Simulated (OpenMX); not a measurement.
# CrN in OpenMX: the effect of Hubbard term

CrN, a sheet with vacuum:

```
CELL_PARAMETERS angstrom
2.72412 0.00000 0.00000
0.00000 2.72412 0.00000
0.00000 0.00000 23.80000
ATOMIC_POSITIONS crystal
Cr 0.50000 0.50000 0.29412
N 0.00000 0.00000 0.29412
```

The cell was built by a generator and needn't be a form met in nature.

Alike in all runs:

```yaml
Program: OpenMX 3.8.5
Task: single point
Functional: PBE
Potentials_or_basis: OpenMX 2013 PBE set, Cr6.0-s3p2d2, N6.0-s2p2d1, grid cutoff 400 Ry
k_mesh: 7 × 7 × 1
Occupations: fermi-dirac, width 0.05 eV
Spin: collinear spin, ferromagnetic start
Starting_moments: "[3.0, 0.0] μB"
Hubbard_projector: dual
Start_of_the_occupations: no orbital polarisation
Hubbard_shell: Cr d
Mixing_scheme: rmm-diis
SCF_threshold: 1e-07 Ha
Solver: band
Max_SCF_cycles: 120
```

**Question.** One run gave: moment 2.64 μB. Which Hubbard term did it use?
A. Cr U = 4 eV
B. Cr U = 6 eV
C. Cr U = 2 eV
D. Cr U = 0 eV
E. Cr U = 8 eV

**Answer.** D.

```tsv
Hubbard term	moment (μB)
Cr U = 0 eV	2.64
Cr U = 2 eV	2.96
Cr U = 4 eV	3.00
Cr U = 6 eV	3.00
Cr U = 8 eV	3.00
```

Caveats: no basis functions reach into the vacuum, so the work function isn't listed; only a ferromagnetic start was run, and an antiferromagnetic order may lie lower in energy; U acts on the first radial function of the shell alone, so its value doesn't carry over to other programs (some runs).

Run times: 5 timed runs behind this (PBE+U single point; inputs of 2 atoms) took 37 to 48 s of wall time each (median 38 s), on one thread of Arm Neoverse V2. Launch command: `openmx CrN.dat -nt 1 > CrN.std`. The hosts were shared with other jobs.
